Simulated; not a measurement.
All numbers below come from DFT PBE, scalar-relativistic, plane waves, PAW. Cutoff 420 eV, Γ-centred meshes of about 0.25 Å⁻¹ or finer for metals and 0.3 Å⁻¹ for insulators (2π included), Gaussian smearing. No spin polarisation.

Temperature and zero-point effects are left out.

Two forms of ZrNb₂B₄ were relaxed alike.

1.

```xyz
7
Lattice="1.5690 0.9058 9.2504 -1.5690 0.9058 9.2504 0.0000 -1.8117 9.2504" Properties=species:S:1:pos:R:3 pbc="T T T"
Zr    0.0000    0.0000    3.3757
Nb    0.0000    0.0000   27.7201
Nb    0.0000    0.0000   24.4983
B     0.0000    0.0000   10.9055
B     0.0000    0.0000   20.1394
B     0.0000    0.0000    7.5675
B     0.0000    0.0000   16.7978
```

2.

```xyz
7
Lattice="-1.5826 1.6904 7.2127 1.5826 -1.6904 7.2127 1.5826 1.6904 -7.2127" Properties=species:S:1:pos:R:3 pbc="T T T"
Zr    0.0000    0.0000    2.6919
Nb    0.0000    0.0000   11.8397
Nb    0.0000    1.6904    7.2033
B     1.5826    0.0000    6.2926
B     0.0000    1.6904    0.8931
B     0.0000    0.0000    9.0129
B     0.0000    0.0000    5.3426
```

Problem. Which would you expect to be lower, and how large is the difference?

Solution. Cell 2 is lower, by 82 meV/atom. Cell 1 has space group R3m (No. 160), 11.3 Å³/atom and no gap on its mesh; cell 2 has space group Imm2 (No. 44), 11.0 Å³/atom and no gap. Counting B atoms around Nb and Zr (those within 1.25 times the shortest such distance or 1.15 times the sum of covalent radii, 1.27 where that leaves under three; a plus sign parts nearer from farther groups; a slash parts the counts of unlike sites), cell 1 has Zr 6, Nb 6/12 and cell 2 has Zr 7, Nb 6+1/12. Cell 1 holds B–B nets (shortest 1.81 Å); cell 2 holds B–B chains (shortest 1.81 Å). In cell 1, Zr has 6 B at 2.50–2.51 Å, 6 Zr at 3.14 Å, 3 Nb at 3.19 Å and 1 Nb at 3.41 Å; Nb on its first site is surrounded by 12 B at 2.45–2.47 Å, 7 Nb at 3.14–3.22 Å and 1 Zr at 3.41 Å; B on its first site is surrounded by 3 B at 1.81 Å, 3 Nb at 2.47 Å and 3 Zr at 2.50 Å; 4 more sites not described. In cell 2, around Zr lie 6 B at 2.47–2.48 Å, 1 B at 2.65 Å, 6 Nb at 3.02–3.13 Å and 2 Zr at 3.17 Å; Nb on its first site is surrounded by 6 B at 2.37–2.42 Å, 1 B at 2.83 Å, 4 Zr at 3.02 Å and 4 Nb at 3.02–3.17 Å; B on its first site has 3 B at 1.81–1.85 Å and 6 Nb at 2.37–2.49 Å; 4 more sites not described. Both come from trial cells of a structure search, whose lowest cell (Immm, 11.0 Å³/atom) lies 68 meV/atom below the lower of the two.

Trial moments fell under 0.15 μB along the way in R3m and Imm2; another start might hold them. With atoms moved at random, cell 2 came back. Cell 1 had no clear such test and can be a saddle point. Some structure types and database cells were kept out of the candidates from the start, so a known form may be missing.

Wall time of the runs with 7 atoms in the input, where recorded: PBE single point (2 runs), 23 to 60 s each; PBE cell relaxation (3 runs), 3 to 6.4 min each. They ran on one thread of Intel Xeon Platinum 8488C (Sapphire Rapids). Launch command: `dft run input.yaml --threads 1 --pin off --max-ram 2560MiB --backend cpu --events-out ev --progress --plain --runs-dir out`. Each time covers all that its run computed. The hosts were shared with other jobs. The program was a development build.
